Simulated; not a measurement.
# AuCl: levels along high-symmetry lines

```
CELL_PARAMETERS angstrom
0.00000 3.01140 3.01140
3.01140 0.00000 3.01140
3.01140 3.01140 0.00000
ATOMIC_POSITIONS crystal
Au 0.00000 0.00000 0.00000
Cl 0.25000 0.25000 0.25000
```

Atoms are numbered in the order listed.

Conventional cell: a = 6.023 Å, b = 6.023 Å, c = 6.023 Å, α = 90.00°, β = 90.00°, γ = 90.00°. Around Au (atom 1) lie 4 Cl at 2.61 Å. Cl (atom 2) has 4 Au at 2.61 Å as nearest neighbours.

The structure comes from a relaxation in the same program, started in the zincblende type, and has space group F-43m. Whether it is a known phase or the ground state wasn't checked.

Spin–orbit coupling is left out, though it moves levels of the heavy atoms by tenths of an eV or more.

Theory: DFT, PBE, all-electron LAPW, scalar-relativistic.

Settings: a Γ-centred 13×13×13 k mesh, Fermi–Dirac smearing of 0.08 eV, basis error target 0.25 meV/atom, no spin polarisation.

Points in fractions of the reciprocal vectors of this cell: Γ (0, 0, 0), X (-0.5, -0.5, 0), U (-0.375, -0.375, 0.25), K (-0.375, 0, 0.375), L (0, 0, 0.5), W (-0.5, -0.25, 0.25). The path joins them by straight lines in the order Γ–X–U–K–Γ–L–W–X; legs that retrace an earlier one aren't tabulated. Energies are in eV from the Fermi level.

Q: List the levels at K between -14 and 8 eV.

A: -5.41, -4.74, -4.59, -2.53, -2.29, -2.05, -1.60, -1.27, 3.12, 5.04, 7.56.

Q: List the levels at X between -14 and 8 eV.

A: -5.66, -4.49 (×2), -2.35, -2.16 (×2), -1.59 (×2), 3.27, 4.18.

Q: List the levels at W between -14 and 8 eV.

A: -5.25, -4.99, -4.49, -2.48, -2.17, -2.16, -1.90, -1.14, 3.23, 5.56, 6.91.

Q: What is the band gap?

A: None at this level of theory (metallic, semimetallic, or a small gap that the functional closes).

Cost: the run behind this (2 atoms in its input) needed 65 s on one thread of Arm Neoverse V2, with a peak memory of 0.48 GiB. Command: `dft run input.yaml --threads 1 --pin off --max-ram 2048MiB --backend cpu --events-out ev --progress --plain --runs-dir out`. The host was shared, and the program was a development build.
